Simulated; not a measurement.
Energy, volume and coordination in WSe₃

The calculation used DFT PBE, scalar-relativistic, plane waves, PAW. All cells share a 420 eV cutoff and Γ-centred k meshes spaced at most about 0.3 Å⁻¹ (about 0.25 or finer for metals, 2π included). No spin polarisation.

These are static total energies at zero pressure. Rows are sorted by volume; energies count from the lowest form computed. Coordination counts Se atoms around W (those within 1.25 times the shortest such distance or 1.15 times the sum of covalent radii; a plus sign parts nearer from farther groups). The table shows 6 of 7 forms computed.

```tsv
row	form	source	atoms	coordination	V (Å³/atom)	gap on mesh (eV)	ΔE (meV/atom)
1	anti-Na3As type, P6_3/mmc	invented	8	W 5+6	19.0	0	644
2	P4/mmm	invented	4	W 2	23.8	0	635
3	P4/mmm	invented	4	W 8	24.3	0	294
4	Pmmn	invented	8	W 8	25.7	0	0
5	ReO3 type, Pm-3m	invented	4	W 6	30.2	0	?
6	P4/nmm	invented	8	W 5	38.0	0	389
```

The cell of row 5:

```
W Se
1.0
     4.94250    0.00000    0.00000
     0.00000    4.94250    0.00000
     0.00000    0.00000    4.94250
W Se
1 3
Direct
  0.00000 0.00000 0.00000
  0.00000 0.00000 0.50000
  0.00000 0.50000 0.00000
  0.50000 0.00000 0.00000
```

Question: How far above the lowest form does the open row lie?

Answer: 0.45 eV/atom, which puts it above row 6 and below row 2. Counting Se atoms around W, row 5 has W 6 and the lowest form (row 4) has W 8.

An observed structure of this formula, if there is one, may be missing.

Weakly bound directions are ill-defined at this level, which has no dispersion term (Pmmn, P4/mmm at 24.3 Å³/atom, P4/nmm, P4/mmm at 23.8 Å³/atom), and this can change margins and order among such cells. These runs have no spin–orbit coupling, which can matter for W. The zero gap of P4/nmm, Pm-3m may come from the functional, which often closes small gaps. Cells relaxed within their symmetry can be saddle points. Some candidate types were left out of the draw beforehand, so a known form may be missing.
